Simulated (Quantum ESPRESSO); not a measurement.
A run of Quantum ESPRESSO 7.5 is set up as follows.

The input pw.in:

```
&CONTROL
  calculation = 'scf'
  prefix = 'pwscf'
  outdir = './tmp'
  pseudo_dir = './pseudo'
  tprnfor = .true.
  tstress = .true.
  disk_io = 'nowf'
/
&SYSTEM
  ibrav = 0
  nat = 2
  ntyp = 2
  ecutwfc = 60
  ecutrho = 440
  nbnd = 19
  input_dft = 'pbesol'
  occupations = 'smearing'
  smearing = 'fd'
  degauss = 0.00367493
/
&ELECTRONS
  conv_thr = 4d-10
  electron_maxstep = 120
  mixing_beta = 0.3
/
ATOMIC_SPECIES
Mo    95.9500 Mo_ONCV_PBE-1.0.oncvpsp.upf
P     30.9738 P.pbe-n-rrkjus_psl.1.0.0.UPF
CELL_PARAMETERS bohr
   0.0000000000    4.6784516585    4.6784516585
   4.6784516585    0.0000000000    4.6784516585
   4.6784516585    4.6784516585    0.0000000000
ATOMIC_POSITIONS bohr
Mo     4.6784516585    4.6784516585    4.6784516585
P      0.0000000000    0.0000000000    0.0000000000
K_POINTS automatic
9 9 9 0 0 0
HUBBARD {ortho-atomic}
U Mo-4d 1.0
```

Potentials or basis: SSSP 1.3 efficiency PBE.

Command:

```console
$ OMP_NUM_THREADS=1 pw.x -in pw.in > pw.out
```

Question: What does it give for the pressure?

Answer: -5.4 GPa.

Question: What does it give for the band gap on the k mesh?

Answer: None (metal or under the smearing width).

Eigenvalues of the final occupation matrices:
| site | spin | trace | eigenvalues |
| --- | --- | --- | --- |
| Mo 1 4d | each | 2.66 | 0.52 0.52 0.54 0.54 0.54 |

Caveat: the potentials were made for another functional, which shifts forces and pressure; U without spin polarisation on a metal has little footing; the U is typed as a test and isn't derived for this compound.

Run time: the PBEsol+U single point behind this (2 atoms in its input) took 26 s (wall time) on one thread of Arm Neoverse V1. The host was shared, so the time is rough.
